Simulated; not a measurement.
The elements of this relaxed trial crystal are hidden behind letters.

```
lattice vectors (Å)
   3.8936    0.0000    0.0000
   0.0000    3.8936    0.0000
   0.0000    0.0000    2.9200
fractional positions
X 0.5000 0.5000 0.5000
Z 0.0000 0.0000 0.0000
Q 0.5000 0.0000 0.0000
Q 0.0000 0.5000 0.0000
```

Theory: DFT PBE, scalar-relativistic, plane waves, PAW. Cutoff 420 eV, Γ-centred 12×12×16 mesh (4-atom cell), Gaussian smearing of 0.10 eV, no spin polarisation.

- Space group: P4/mmm (No. 123)
- Conventional cell: a = 3.894 Å, c = 2.920 Å
- Volume per atom: 11.07 Å³
- Density: 4.56 g/cm³
- Formation energy: −1.51 eV/atom
- Gap on the 12×12×16 mesh of the 4-atom cell: 0 eV (a metal)

Energies are uncorrected and count from the elements' standard states at the same level.

Q: X is an s-block element of period 3, Z is a d-block element of period 4 and Q is a p-block element of period 2. Which elements are they?

A: X = Mg, Z = Zn, Q = O, so the formula is MgZnO2. Density times volume gives a mean mass of 4.56 × 11.07/1.6605 = 30.4 u per atom, and this set has 30.4 u. Mg is surrounded by 8 O at 2.43 Å; around Zn lie 4 O at 1.95 Å; O is surrounded by 2 Zn at 1.95 Å and 4 Mg at 2.43 Å. Other sets within the hints have nearly the same mass, so mass alone doesn't settle it; this one was computed.

The zero gap may come from the functional, which often closes small gaps. Symmetry constrained the relaxation, so the result can be a saddle point.

Wall times with 4 atoms in the input, where recorded: PBE single point, 1.2 s; PBE cell relaxation (2 runs), 29 s to 2.8 min each. They ran on one thread of Arm Neoverse V2. Launch command: `dft run input.yaml --threads 1 --pin off --max-ram 2048MiB --backend cpu --events-out ev --progress --plain --runs-dir out`. Each time covers all that its run computed. The hosts were shared, and the program was a development build.
